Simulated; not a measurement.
## YAs: direct gap against volume per atom

All results are calculated. Plane-wave density functional theory, PAW datasets, Gaussian smearing 0.05 eV: Kohn-Sham gaps of one periodic cell over its k-point mesh and, where one was run, its band path; band edges are those on the mesh.

Cell of the first row (space group F-43m, No. 216):
```
CELL_PARAMETERS angstrom
0.00000 3.15250 3.15250
3.15250 0.00000 3.15250
3.15250 3.15250 0.00000
ATOMIC_POSITIONS crystal
Y 0.00000 0.00000 0.00000
As 0.25000 0.25000 0.25000
```

Settings of every row: paw set soft_2; functional PBEsol; spin treatment none; moment partition spheres; spin axis none; wave cutoff 420 eV; k mesh 8x8x8; SCF start atoms; lower state search light; symmetry use detected.

Atom first moment, atom hubbard u: 0 on all atoms.

Limits: semilocal functionals tend to give too small a gap; no spin-orbit coupling, which shifts gaps with heavier elements (YAs); the cell comes from a prototype or a list of computed structures and needn't be the stable phase.

| row | volume per atom (Å³) | direct gap (eV) | band gap (eV) |
| --- | --- | --- | --- |
| 1 | 31.331 | 1.436 | 1.436 |
| 2 | 31.984 | 1.461 | 1.461 |
| 3 | 32.166 | 1.467 | 1.467 |
| 4 | 32.334 | ? | ? |
| 5 | 32.636 | 1.483 | 1.483 |
| 6 | 33.289 | 1.503 | 1.503 |
| 7 | 33.942 | 1.521 | 1.521 |

Question: what direct gap should row 4 give?

Worked fit of direct gap. Take t = volume per atom − 33, in Å³. The shown rows have t = -1.669, -1.016, -0.834, -0.364, 0.289, 0.942. Least squares give direct gap = 1.4945 + 0.03057 × t − 0.00265 × t² eV; a straight line predicts inner rows, each left out in turn, worse (root mean square 0.0017 against 0.00025 eV). All shown rows lie on it to the printed digit. The withheld row has t = -0.666, so the fit gives 1.4945 + 0.03057 × (-0.666) − 0.00265 × (-0.666)² = 1.473 eV.

The calculation gave 1.473 eV. The fit meets it to the printed digit.

The other values of row 4: band gap 1.473 eV.

Timing: 7 timed runs behind this (PBEsol single point; inputs of 2 atoms) needed 1.4 to 1.5 s of wall time each (median 1.4 s), on 4 threads (processor not recorded). The program was a development build.
